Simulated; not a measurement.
# YAlGe: a short molecular-dynamics run

Aim: set YAlGe (a distorted structure, 12 atoms, not relaxed) in motion for 40 steps of 1 fs at constant energy, with velocities drawn for 600 K, and see how temperature, energy and positions respond.

Program: an electronic-structure code. Level of theory: DFT PBE, plane waves, PAW, scalar-relativistic, no spin polarisation. These are calculated values, not measurements.

## (1) Starting point

The cell holds 12 atoms (Al4Ge4Y4): a = 8.005 Å, b = 5.526 Å, c = 5.757 Å, α = 89.14°, β = 89.43°, γ = 108.71°.

As a file:

```xyz
12
Lattice="6.1165 5.1633 -0.0397 2.0214 -5.1429 -0.0417 0.0579 -0.0236 -5.7569" Properties=species:S:1:pos:R:3 pbc="T T T"
Y     2.1931   -1.9724   -4.2135
Y     4.2042    3.3544   -4.3046
Y     3.9767   -3.3411   -1.3698
Y     6.2470    2.1529   -1.5415
Ge    2.2262    1.0613   -4.6039
Ge    6.1859    0.9597   -4.3931
Ge    2.1403   -1.2111   -1.5055
Ge    6.1821   -0.9795   -1.4022
Al    7.9910    0.1731   -0.0814
Al    4.2774    0.0210   -5.7594
Al    0.3817    0.2102   -3.2245
Al    4.0815   -0.2287   -2.8733
```

## (2) Dynamics

The input, input.yaml:

```yaml
crystal:
  lattice:
    - [6.116514, 5.163283, -0.039681]
    - [2.021369, -5.14295, -0.041732]
    - [0.057934, -0.023609, -5.756896]
  atoms:
    - { symbol: "Y", position: [0.16972, 0.550574, 0.726752] }
    - { symbol: "Y", position: [0.673531, 0.020548, 0.742932] }
    - { symbol: "Y", position: [0.325615, 0.9755, 0.22862] }
    - { symbol: "Y", position: [0.869229, 0.452863, 0.258483] }
    - { symbol: Ge, position: [0.319737, 0.110992, 0.796718] }
    - { symbol: Ge, position: [0.801203, 0.614308, 0.753122] }
    - { symbol: Ge, position: [0.20277, 0.437884, 0.256932] }
    - { symbol: Ge, position: [0.710277, 0.902471, 0.232136] }
    - { symbol: Al, position: [0.989334, 0.959586, 0.00037] }
    - { symbol: Al, position: [0.520189, 0.513594, 0.99312] }
    - { symbol: Al, position: [0.053662, 0.010439, 0.559672] }
    - { symbol: Al, position: [0.487076, 0.531218, 0.491899] }
kpoints:
  mp_grid: { grid: [2, 3, 3] }
magnetization:
  spin_polarized: false
scf:
  occupations: { method: gaussian, width: 0.1 }
hamiltonian:
  pseudopotentials: { kind: paw }
  xc: pbe
basis:
  ecutwfc: 420
md:
  timestep: 1.0
  n_steps: 40
  ensemble: nve
  temperature: 600.0
  initial_velocities: maxwell_boltzmann
  seed: 72862
```

Command:

```bash
dft run input.yaml --threads 2 --pin off --max-ram 2560MiB --backend cpu --events-out ev --progress --plain --runs-dir out
```

The log of the run:

```text
Warning: md: disabling space-group detection — thermal motion breaks the input geometry's symmetry, so no spatial operation reduces the k-mesh or symmetrises the density; time reversal is kept, so that k and −k are solved as one point where they differ and the mesh holds both, and exact exchange and, on two spinor components, a DFT+U term hold to it where the run has them: on two components no moment then forms, and a state that bears one, which a typed moment (crystal.atoms[].spin; refused beside efield: under a hybrid functional) reaches, can lie lower, under hf by electronvolts; crystal.symmetry.detect: false (a key that needs symmetry detection or time reversal refuses this as the deck is read) with time_reversal: false beside it drops time reversal too
Warning: RAYON_NUM_THREADS=2 ignored (pool sized by the plan → 2); use --threads N
Engine: dft, aarch64-unknown-linux-gnu
Pseudopotentials: kind: paw
Pseudopotential: Y, paw, valence charge 11, recommended cutoff 420 eV (normal), Y.paw
Pseudopotential: Ge, paw, valence charge 14, recommended cutoff 420 eV (normal), Ge.paw
Pseudopotential: Al, paw, valence charge 3, recommended cutoff 420 eV (normal), Al.paw
Functional definition: PBE
  parameter kappa = 0.804
  parameter beta = 0.06672455060314922
  exchange = pbe_x(kappa = kappa, mu = beta*pi^2/3)
  correlation = pbe_c(beta = beta)
Crystal: 12 atoms, lattice volume = 241.150 Å³
Basis set: ecut = 420 eV, 4745 PW (Γ), exchange–correlation on 108×80×80 points (8 copies of the dense FFT grid, shifted against one another)
Bands: 68, of which v1, the nominal top of the filled ones, is band 56 counted from 1 (55 counted from 0)
Symmetry: 1 space group operations
k-points: 10 of 18 (time reversal used)
Non-local potential: Y, projectors of the file, l = 0: 3, l = 1: 2, l = 2: 2, l = 3: 1
Non-local potential: Ge, projectors of the file, l = 0: 2, l = 1: 2, l = 2: 3, l = 3: 1
Non-local potential: Al, projectors of the file, l = 0: 2, l = 1: 2, l = 2: 1
PAW form: soft (Blöchl's): semilocal exchange-correlation on the pseudo side does not see the compensation charge
PAW one-centre angular grid: Y, 590 points (default); XC on 64 Gauss nodes
PAW one-centre angular grid: Ge, 590 points (default); XC on 64 Gauss nodes
PAW one-centre angular grid: Al, 110 points (default); XC on 64 Gauss nodes
Initial density: superposition of atomic densities (neutral atoms: chi_scale 0, normalization atom), corrected by the library's trained network
Initial wavefunctions: pseudopotential atomic-orbital guess
Functional: x = pbe(κ = 0.804, μ = 0.2195149727645171), c = pbe(β = 0.06672455060314922)
SCF iter   1: F=—  HF=-34730.433034 eV  |F-HF|=—  |Δ(HF+E_count)|=         —  Δρ=2.50e-3  dr2=2.48e-2  ethr=1.77e-3  ⟨swp⟩=6.2  Hψ=2616  notcnv=0
preconditioner: auto → Kerker (q_TF=auto, 2.401 Å⁻¹)  [metal: Δε(μ)=0.010 eV  Ē_g=17.946 eV  σ=0.100 eV  W_gap=0.06  n_scr=50 (ndim 8)  ℏωp=24.4 eV  f_vac=0.000  D(μ)=5.23/eV (n_scr^D=30)]
SCF iter   2: F=—  HF=-34730.433557 eV  |F-HF|=—  |Δ(HF+E_count)|=   5.22e-4  Δρ=1.56e-3  dr2=1.03e-2  ethr=2.22e-5  ⟨swp⟩=2.0  Hψ=930  notcnv=0
SCF iter   3: F=—  HF=-34730.432511 eV  |F-HF|=—  |Δ(HF+E_count)|=   1.05e-3  Δρ=2.91e-4  dr2=3.16e-4  ethr=9.16e-6  ⟨swp⟩=2.0  Hψ=800  notcnv=0
SCF iter   4: F=—  HF=-34730.432424 eV  |F-HF|=—  |Δ(HF+E_count)|=   8.71e-5  Δρ=1.41e-4  dr2=7.40e-5  ethr=2.82e-7  ⟨swp⟩=2.0  Hψ=1160  notcnv=0
SCF iter   5: F=—  HF=-34730.432447 eV  |F-HF|=—  |Δ(HF+E_count)|=   2.27e-5  Δρ=5.81e-5  dr2=1.33e-5  ethr=6.61e-8  ⟨swp⟩=2.0  Hψ=1138  notcnv=0
SCF iter   6: F=—  HF=-34730.432444 eV  |F-HF|=—  |Δ(HF+E_count)|=   3.16e-6  Δρ=1.47e-5  dr2=8.94e-7  ethr=1.18e-8  ⟨swp⟩=2.0  Hψ=792  notcnv=0
SCF iter   7: F=—  HF=-34730.432529 eV  |F-HF|=—  |Δ(HF+E_count)|=   8.50e-5  Δρ=3.94e-6  dr2=4.74e-8  ethr=7.99e-10  ⟨swp⟩=2.0  Hψ=1160  notcnv=0
SCF iter   8: F=—  HF=-34730.432529 eV  |F-HF|=—  |Δ(HF+E_count)|=   1.19e-8  Δρ=1.95e-6  dr2=9.56e-9  ethr=1.07e-11  ⟨swp⟩=4.0  Hψ=2368  notcnv=0
SCF iter   9: F=-34730.432529 eV  HF=-34730.432529 eV  |F-HF|=8.22e-10  |Δ(HF+E_count)|=   8.29e-9  Δρ=5.33e-7  dr2=1.15e-9  ethr=8.54e-12  ⟨swp⟩=4.0  Hψ=1902  notcnv=0
SCF 1 converged in 9 iterations: F = -34730.432529 eV  dr2 = 1.15e-9
md step     0: t =     0.00 fs  T =   600.0 K  F+E_penalty+E_count = -34730.43252851 eV  E_kin = 0.853116 eV  conserved = -34729.57941252 eV  (9 SCF iters)
Initial density: handed on by an earlier stage of this run
Initial wavefunctions: those handed on with the density
iter 1 solved again at ethr=4.37e-7 eV; its pass at ethr=3.10e-3 eV (dr2=4.90e-4 eV) is discarded
SCF iter   1: F=—  HF=-34730.446497 eV  |F-HF|=—  |Δ(HF+E_count)|=         —  Δρ=3.46e-4  dr2=4.90e-4  ethr=4.37e-7  ⟨swp⟩=2.0  Hψ=3126  notcnv=0
preconditioner: auto → Kerker (q_TF=auto, 2.401 Å⁻¹)  [metal: Δε(μ)=0.126 eV  Ē_g=17.919 eV  σ=0.100 eV  W_gap=0.48  n_scr=50 (ndim 8)  ℏωp=24.4 eV  f_vac=0.000  D(μ)=5.30/eV (n_scr^D=30)]
SCF iter   2: F=—  HF=-34730.446428 eV  |F-HF|=—  |Δ(HF+E_count)|=   6.91e-5  Δρ=2.11e-4  dr2=2.05e-4  ethr=4.37e-7  ⟨swp⟩=1.0  Hψ=680  notcnv=0
SCF iter   3: F=—  HF=-34730.446374 eV  |F-HF|=—  |Δ(HF+E_count)|=   5.38e-5  Δρ=3.30e-5  dr2=3.46e-6  ethr=1.83e-7  ⟨swp⟩=2.0  Hψ=861  notcnv=0
SCF iter   4: F=—  HF=-34730.446504 eV  |F-HF|=—  |Δ(HF+E_count)|=   1.30e-4  Δρ=1.95e-5  dr2=9.23e-7  ethr=3.09e-9  ⟨swp⟩=2.0  Hψ=1202  notcnv=0
SCF iter   5: F=—  HF=-34730.446503 eV  |F-HF|=—  |Δ(HF+E_count)|=   9.16e-7  Δρ=5.54e-6  dr2=1.10e-7  ethr=8.24e-10  ⟨swp⟩=2.0  Hψ=1201  notcnv=0
SCF iter   6: F=-34730.446503 eV  HF=-34730.446503 eV  |F-HF|=6.95e-9  |Δ(HF+E_count)|=   2.12e-9  Δρ=1.78e-6  dr2=8.10e-9  ethr=1.07e-11  ⟨swp⟩=2.5  Hψ=2440  notcnv=0
SCF 2 converged in 6 iterations: F = -34730.446503 eV  dr2 = 8.10e-9
md step     1: t =     1.00 fs  T =   609.8 K  F+E_penalty+E_count = -34730.44650312 eV  E_kin = 0.867077 eV  conserved = -34729.57942596 eV  (6 SCF iters)
iter 1 solved again at ethr=4.56e-7 eV; its pass at ethr=3.10e-3 eV (dr2=5.11e-4 eV) is discarded
SCF iter   1: F=—  HF=-34730.465886 eV  |F-HF|=—  |Δ(HF+E_count)|=         —  Δρ=3.51e-4  dr2=5.07e-4  ethr=4.56e-7  ⟨swp⟩=2.0  Hψ=3116  notcnv=0
preconditioner: auto → Kerker (q_TF=auto, 2.401 Å⁻¹)  [metal: Δε(μ)=0.126 eV  Ē_g=17.918 eV  σ=0.100 eV  W_gap=0.47  n_scr=50 (ndim 8)  ℏωp=24.4 eV  f_vac=0.000  D(μ)=5.30/eV (n_scr^D=30)]
SCF iter   2: F=—  HF=-34730.465810 eV  |F-HF|=—  |Δ(HF+E_count)|=   7.58e-5  Δρ=2.14e-4  dr2=2.11e-4  ethr=4.53e-7  ⟨swp⟩=1.0  Hψ=680  notcnv=0
SCF iter   3: F=—  HF=-34730.465756 eV  |F-HF|=—  |Δ(HF+E_count)|=   5.37e-5  Δρ=3.43e-5  dr2=3.65e-6  ethr=1.88e-7  ⟨swp⟩=2.0  Hψ=860  notcnv=0
SCF iter   4: F=—  HF=-34730.465888 eV  |F-HF|=—  |Δ(HF+E_count)|=   1.32e-4  Δρ=1.96e-5  dr2=9.99e-7  ethr=3.25e-9  ⟨swp⟩=2.0  Hψ=1202  notcnv=0
SCF iter   5: F=—  HF=-34730.465888 eV  |F-HF|=—  |Δ(HF+E_count)|=   8.82e-7  Δρ=5.71e-6  dr2=1.16e-7  ethr=8.92e-10  ⟨swp⟩=2.0  Hψ=1201  notcnv=0
SCF iter   6: F=-34730.465888 eV  HF=-34730.465888 eV  |F-HF|=8.35e-9  |Δ(HF+E_count)|=   3.55e-9  Δρ=1.85e-6  dr2=8.56e-9  ethr=1.07e-11  ⟨swp⟩=2.7  Hψ=2442  notcnv=0
SCF 3 converged in 6 iterations: F = -34730.465888 eV  dr2 = 8.56e-9
md step     2: t =     2.00 fs  T =   623.4 K  F+E_penalty+E_count = -34730.46588756 eV  E_kin = 0.886445 eV  conserved = -34729.57944250 eV  (6 SCF iters)
[... from here on, the SCF cycles and remarks between the steps are left out ...]
md step     3: t =     3.00 fs  T =   640.7 K  F+E_penalty+E_count = -34730.49042115 eV  E_kin = 0.910959 eV  conserved = -34729.57946186 eV  (6 SCF iters)
md step     4: t =     4.00 fs  T =   661.3 K  F+E_penalty+E_count = -34730.51979862 eV  E_kin = 0.940315 eV  conserved = -34729.57948376 eV  (6 SCF iters)
md step     5: t =     5.00 fs  T =   685.1 K  F+E_penalty+E_count = -34730.55367631 eV  E_kin = 0.974169 eV  conserved = -34729.57950749 eV  (2 SCF iters)
md step     6: t =     6.00 fs  T =   711.8 K  F+E_penalty+E_count = -34730.59167864 eV  E_kin = 1.012146 eV  conserved = -34729.57953251 eV  (2 SCF iters)
md step     7: t =     7.00 fs  T =   741.2 K  F+E_penalty+E_count = -34730.63340487 eV  E_kin = 1.053846 eV  conserved = -34729.57955867 eV  (3 SCF iters)
md step     8: t =     8.00 fs  T =   772.8 K  F+E_penalty+E_count = -34730.67843596 eV  E_kin = 1.098850 eV  conserved = -34729.57958546 eV  (2 SCF iters)
md step     9: t =     9.00 fs  T =   806.5 K  F+E_penalty+E_count = -34730.72634113 eV  E_kin = 1.146729 eV  conserved = -34729.57961239 eV  (2 SCF iters)
md step    10: t =    10.00 fs  T =   841.9 K  F+E_penalty+E_count = -34730.77668435 eV  E_kin = 1.197045 eV  conserved = -34729.57963945 eV  (6 SCF iters)
md step    11: t =    11.00 fs  T =   878.7 K  F+E_penalty+E_count = -34730.82903020 eV  E_kin = 1.249364 eV  conserved = -34729.57966592 eV  (3 SCF iters)
md step    12: t =    12.00 fs  T =   916.6 K  F+E_penalty+E_count = -34730.88294929 eV  E_kin = 1.303258 eV  conserved = -34729.57969130 eV  (2 SCF iters)
md step    13: t =    13.00 fs  T =   955.3 K  F+E_penalty+E_count = -34730.93802288 eV  E_kin = 1.358307 eV  conserved = -34729.57971576 eV  (3 SCF iters)
md step    14: t =    14.00 fs  T =   994.5 K  F+E_penalty+E_count = -34730.99384675 eV  E_kin = 1.414108 eV  conserved = -34729.57973891 eV  (2 SCF iters)
md step    15: t =    15.00 fs  T =  1034.0 K  F+E_penalty+E_count = -34731.05003439 eV  E_kin = 1.470274 eV  conserved = -34729.57976072 eV  (3 SCF iters)
md step    16: t =    16.00 fs  T =  1073.6 K  F+E_penalty+E_count = -34731.10621925 eV  E_kin = 1.526438 eV  conserved = -34729.57978118 eV  (2 SCF iters)
md step    17: t =    17.00 fs  T =  1112.8 K  F+E_penalty+E_count = -34731.16205631 eV  E_kin = 1.582256 eV  conserved = -34729.57980010 eV  (2 SCF iters)
md step    18: t =    18.00 fs  T =  1151.6 K  F+E_penalty+E_count = -34731.21722279 eV  E_kin = 1.637405 eV  conserved = -34729.57981744 eV  (2 SCF iters)
md step    19: t =    19.00 fs  T =  1189.7 K  F+E_penalty+E_count = -34731.27141835 eV  E_kin = 1.691585 eV  conserved = -34729.57983334 eV  (3 SCF iters)
md step    20: t =    20.00 fs  T =  1226.9 K  F+E_penalty+E_count = -34731.32436461 eV  E_kin = 1.744517 eV  conserved = -34729.57984793 eV  (7 SCF iters)
md step    21: t =    21.00 fs  T =  1263.1 K  F+E_penalty+E_count = -34731.37580440 eV  E_kin = 1.795943 eV  conserved = -34729.57986126 eV  (3 SCF iters)
md step    22: t =    22.00 fs  T =  1298.0 K  F+E_penalty+E_count = -34731.42550056 eV  E_kin = 1.845627 eV  conserved = -34729.57987350 eV  (2 SCF iters)
md step    23: t =    23.00 fs  T =  1331.6 K  F+E_penalty+E_count = -34731.47323470 eV  E_kin = 1.893350 eV  conserved = -34729.57988471 eV  (3 SCF iters)
md step    24: t =    24.00 fs  T =  1363.6 K  F+E_penalty+E_count = -34731.51880581 eV  E_kin = 1.938911 eV  conserved = -34729.57989486 eV  (2 SCF iters)
md step    25: t =    25.00 fs  T =  1394.0 K  F+E_penalty+E_count = -34731.56202899 eV  E_kin = 1.982125 eV  conserved = -34729.57990406 eV  (2 SCF iters)
md step    26: t =    26.00 fs  T =  1422.7 K  F+E_penalty+E_count = -34731.60273418 eV  E_kin = 2.022822 eV  conserved = -34729.57991256 eV  (2 SCF iters)
md step    27: t =    27.00 fs  T =  1449.4 K  F+E_penalty+E_count = -34731.64076519 eV  E_kin = 2.060845 eV  conserved = -34729.57992049 eV  (2 SCF iters)
md step    28: t =    28.00 fs  T =  1474.2 K  F+E_penalty+E_count = -34731.67597884 eV  E_kin = 2.096051 eV  conserved = -34729.57992786 eV  (2 SCF iters)
md step    29: t =    29.00 fs  T =  1496.8 K  F+E_penalty+E_count = -34731.70824441 eV  E_kin = 2.128310 eV  conserved = -34729.57993461 eV  (3 SCF iters)
md step    30: t =    30.00 fs  T =  1517.4 K  F+E_penalty+E_count = -34731.73744333 eV  E_kin = 2.157503 eV  conserved = -34729.57994064 eV  (7 SCF iters)
md step    31: t =    31.00 fs  T =  1535.7 K  F+E_penalty+E_count = -34731.76346905 eV  E_kin = 2.183523 eV  conserved = -34729.57994607 eV  (3 SCF iters)
md step    32: t =    32.00 fs  T =  1551.7 K  F+E_penalty+E_count = -34731.78622712 eV  E_kin = 2.206276 eV  conserved = -34729.57995100 eV  (2 SCF iters)
md step    33: t =    33.00 fs  T =  1565.3 K  F+E_penalty+E_count = -34731.80563546 eV  E_kin = 2.225680 eV  conserved = -34729.57995529 eV  (3 SCF iters)
md step    34: t =    34.00 fs  T =  1576.6 K  F+E_penalty+E_count = -34731.82162480 eV  E_kin = 2.241666 eV  conserved = -34729.57995877 eV  (2 SCF iters)
md step    35: t =    35.00 fs  T =  1585.4 K  F+E_penalty+E_count = -34731.83413911 eV  E_kin = 2.254178 eV  conserved = -34729.57996152 eV  (2 SCF iters)
md step    36: t =    36.00 fs  T =  1591.7 K  F+E_penalty+E_count = -34731.84313623 eV  E_kin = 2.263173 eV  conserved = -34729.57996370 eV  (2 SCF iters)
md step    37: t =    37.00 fs  T =  1595.5 K  F+E_penalty+E_count = -34731.84858846 eV  E_kin = 2.268623 eV  conserved = -34729.57996525 eV  (2 SCF iters)
md step    38: t =    38.00 fs  T =  1596.9 K  F+E_penalty+E_count = -34731.85048321 eV  E_kin = 2.270517 eV  conserved = -34729.57996589 eV  (3 SCF iters)
md step    39: t =    39.00 fs  T =  1595.7 K  F+E_penalty+E_count = -34731.84882365 eV  E_kin = 2.268858 eV  conserved = -34729.57996542 eV  (2 SCF iters)
iter 1 solved again at ethr=1.77e-6 eV; its pass at ethr=3.10e-3 eV (dr2=1.98e-3 eV) is discarded
SCF iter   1: F=—  HF=-34731.843920 eV  |F-HF|=—  |Δ(HF+E_count)|=         —  Δρ=5.40e-4  dr2=1.99e-3  ethr=1.77e-6  ⟨swp⟩=2.0  Hψ=3237  notcnv=0
preconditioner: auto → Kerker (q_TF=auto, 2.401 Å⁻¹)  [metal: Δε(μ)=0.061 eV  Ē_g=17.976 eV  σ=0.100 eV  W_gap=0.31  n_scr=50 (ndim 8)  ℏωp=24.4 eV  f_vac=0.000  D(μ)=4.32/eV (n_scr^D=26)]
SCF iter   2: F=—  HF=-34731.843695 eV  |F-HF|=—  |Δ(HF+E_count)|=   2.25e-4  Δρ=3.35e-4  dr2=8.70e-4  ethr=1.77e-6  ⟨swp⟩=1.0  Hψ=680  notcnv=0
SCF iter   3: F=—  HF=-34731.843514 eV  |F-HF|=—  |Δ(HF+E_count)|=   1.81e-4  Δρ=4.97e-5  dr2=1.06e-5  ethr=7.77e-7  ⟨swp⟩=2.0  Hψ=833  notcnv=0
SCF iter   4: F=—  HF=-34731.843630 eV  |F-HF|=—  |Δ(HF+E_count)|=   1.16e-4  Δρ=1.50e-5  dr2=9.63e-7  ethr=9.49e-9  ⟨swp⟩=2.0  Hψ=1202  notcnv=0
SCF iter   5: F=—  HF=-34731.843629 eV  |F-HF|=—  |Δ(HF+E_count)|=   2.70e-7  Δρ=7.43e-6  dr2=2.06e-7  ethr=8.60e-10  ⟨swp⟩=2.0  Hψ=1201  notcnv=0
SCF iter   6: F=—  HF=-34731.843629 eV  |F-HF|=—  |Δ(HF+E_count)|=   9.79e-8  Δρ=2.42e-6  dr2=2.25e-8  ethr=1.84e-10  ⟨swp⟩=2.0  Hψ=1202  notcnv=0
SCF iter   7: F=-34731.843629 eV  HF=-34731.843629 eV  |F-HF|=4.66e-10  |Δ(HF+E_count)|=   3.04e-9  Δρ=5.50e-7  dr2=1.21e-9  ethr=1.07e-11  ⟨swp⟩=4.0  Hψ=2044  notcnv=0
SCF 41 converged in 7 iterations: F = -34731.843629 eV  dr2 = 1.21e-9
md step    40: t =    40.00 fs  T =  1592.0 K  F+E_penalty+E_count = -34731.84362932 eV  E_kin = 2.263665 eV  conserved = -34729.57996394 eV  (7 SCF iters)
SCF converged after 7 iterations
Free energy (F): -34731.843629 eV
Harris-Foulkes:  -34731.843629 eV  (|F-HF|=4.66e-10)
Internal energy: -34731.821929 eV  (E = F + TS)
E sigma→0 (E₀):  -34731.832779 eV
Entropy (-TS):   -0.021700 eV (-1.808 meV/atom)
Fermi energy:    10.763587 eV
--- Per-component energies (eV) ---
  E_band       = -787.926653
  E_kinetic    = 1771.719416
  E_local      = -12289.737906  (includes V_loc(G=0)·N_el)
  E_nonlocal   = 1913.452341
  E_hartree    = 5238.852278
  E_xc         = -1163.498470
  E_vxc        = -1182.873048  (∫ρ·V_xc dr)
  E_paw        = -21249.656601  (= ΣΔE_a)
  E_vpaw       = -1478.193570  (= ΣTr[D̂ρ^β])
  E_aug_tail   = 0.001250  (compensation charges beyond the density's cutoff)
  E_ewald      = -8952.954238
  E_smearing   = -0.021700  (= −TS)
  E_closure    = 0.000000  (closes the sum)
  Σ components = -34731.843629   (vs F -34731.843629, Δ=0.00e0)
--- Forces (eV/Å), atoms counted from 1 ---
  atom   1  Y     -0.16750189    -0.35540187     0.03847795
  atom   2  Y     -0.50886272    -0.01661385     0.03948799
  atom   3  Y      0.54133383    -0.12355223     0.06129741
  atom   4  Y      0.40967618    -0.55320075    -0.69328183
  atom   5  Ge    -0.62856053     1.16378529     0.94994346
  atom   6  Ge     0.59997813    -0.56937099     0.00884097
  atom   7  Ge    -0.54369284    -0.37426140    -0.82462027
  atom   8  Ge    -0.27855308     0.55980846     0.17459171
  atom   9  Al     0.06101884    -0.42828280     0.86629723
  atom  10  Al     0.96321656    -0.04118693     0.77686122
  atom  11  Al     0.52273592    -0.07624387    -0.52291061
  atom  12  Al    -0.97078817     0.81451467    -0.87498215
  max |Σ_I F_I| component: 6.29e-6 eV/Å
--- MD trajectory: 40 steps, t = 0.0 → 40.0 fs ---
  final state: T = 1592.0 K   F+E_penalty+E_count = -34731.84362932 eV   E_kin = 2.263665 eV
  conserved energy: peak-to-peak 5.534e-4 eV (4.611e-5 eV/atom) over 40.0 fs
```

Run time: 5.7 min. Hardware: 2 threads of an Arm CPU, shared host; peak memory 0.68 GiB.

## (3) Frames and traces

The trajectory, every 3 steps (energies from step 0); msd is the mean square displacement from the start, the centre of mass held:

| time (fs) | T (K) | potential energy change (meV/atom) | total energy change (meV/atom) | msd Al (Å²) | msd Ge (Å²) | msd Y (Å²) |
| --- | --- | --- | --- | --- | --- | --- |
| 0.0 | 600 | 0.0 | 0.00 | 0.000 | 0.000 | 0.000 |
| 3.0 | 641 | -4.8 | 0.00 | 0.001 | 0.000 | 0.000 |
| 6.0 | 712 | -13.3 | -0.01 | 0.002 | 0.001 | 0.000 |
| 9.0 | 806 | -24.5 | -0.02 | 0.006 | 0.002 | 0.001 |
| 12.0 | 917 | -37.5 | -0.02 | 0.010 | 0.003 | 0.002 |
| 15.0 | 1034 | -51.5 | -0.03 | 0.017 | 0.005 | 0.003 |
| 18.0 | 1152 | -65.4 | -0.03 | 0.024 | 0.008 | 0.005 |
| 21.0 | 1263 | -78.6 | -0.04 | 0.034 | 0.012 | 0.008 |
| 24.0 | 1364 | -90.5 | -0.04 | 0.046 | 0.016 | 0.011 |
| 27.0 | 1449 | -100.7 | -0.04 | 0.059 | 0.021 | 0.015 |
| 30.0 | 1517 | -108.7 | -0.04 | 0.074 | 0.026 | 0.019 |
| 33.0 | 1565 | -114.4 | -0.05 | 0.091 | 0.033 | 0.025 |
| 36.0 | 1592 | -117.6 | -0.05 | 0.109 | 0.040 | 0.031 |
| 39.0 | 1596 | -118.0 | -0.05 | 0.128 | 0.048 | 0.038 |
| 40.0 | 1592 | -117.6 | -0.05 | 0.135 | 0.050 | 0.041 |

time (fs), T (K) and a bar:
```
      0.0        600 
      2.0        623 #
      3.0        641 #
      5.0        685 ###
      7.0        741 ####
      9.0        806 ######
     10.0        842 #######
     12.0        917 ##########
     14.0        995 ############
     16.0       1074 ##############
     17.0       1113 ###############
     19.0       1190 ##################
     21.0       1263 ####################
     23.0       1332 ######################
     24.0       1364 #######################
     26.0       1423 #########################
     28.0       1474 ##########################
     30.0       1517 ############################
     31.0       1536 ############################
     33.0       1565 #############################
     35.0       1585 ##############################
     37.0       1596 ##############################
     38.0       1597 ##############################
     40.0       1592 ##############################
```

(Part 1 of 2 ends here.)
